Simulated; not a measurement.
**Guessed and relaxed cells of GeSe5**

This trial cell of GeSe5 was written down by chemical analogy (P-3m1, No. 164). Its size is a guess.

POSCAR.start

```
Ge Se
1.0
     3.75000    0.00000    0.00000
    -1.87500    3.24760    0.00000
     0.00000    0.00000   12.60000
Ge Se
1 5
Cartesian
  0.0000 0.0000 0.0000
  1.8750 1.0825 11.2140
  0.0000 2.1651 1.3860
  0.0000 2.1651 8.6940
  0.0000 0.0000 6.3000
  1.8750 1.0825 3.9060
```

All numbers below come from DFT PBE, scalar-relativistic, plane waves, PAW. Cutoff 420 eV, Gaussian smearing, Γ-centred meshes. Cell and atoms relax first on a coarse mesh, the cell is then made exact in the group found at 0.06 to 0.08 Å, and last on a converged mesh; the steps can't lower the symmetry of their start. No spin polarisation.

POSCAR.end

```
Ge Se
1.0
     3.68584    0.00000    0.00000
    -1.84292    3.19203    0.00000
     0.00000    0.00000   13.32707
Ge Se
1 5
Direct
  0.00000 0.00000 0.00000
  0.66667 0.33333 0.88735
  0.33333 0.66667 0.11265
  0.33333 0.66667 0.61978
  0.00000 0.00000 0.50000
  0.66667 0.33333 0.38022
```

The symmetry stays P-3m1 (No. 164). The volume per atom grows by 2.2 %, from 25.6 to 26.1 Å³. The shortest distance goes from 2.57 Å (Ge–Se) to 2.60 Å (Ge–Se).

- Volume per atom: 26.1 Å³
- Density: 5.0 g/cm³
- Energy over the elements: +0.02 eV/atom
- Gap on the 12×12×4 mesh of the 6-atom cell: 0 eV (the bands overlap slightly)

The zero of energy is the elements' standard structures at the same level; no fitted shifts are applied. The formation energy is too near zero to say whether this cell lies below the elements.

The last run used Gaussian smearing of 0.10 eV. Weakly bound directions are ill-defined at this level, which has no dispersion term. The zero gap may come from the functional, which often closes small gaps, or the cell may be a true semimetal. The reference form of Se is held partly by dispersion forces, which this level lacks. Symmetry constrained the relaxation, so the result can be a saddle point. Another cell of the same search, in P2, lies 52 meV/atom lower, so this cell isn't the stable form at this level.

Cost: 4 of the runs behind this (PBE cell relaxation; inputs of 6 atoms) took 42 s to 7.3 min of wall time each, on 1 to 4 threads of Intel Xeon Platinum 8259CL (Skylake/Cascade Lake). Launch command of the longest: `dft run input.yaml --threads 1 --pin off --max-ram 2560MiB --backend cpu --events-out ev --progress --plain --runs-dir out`. The hosts were shared, so the times are rough. The program was a development build.
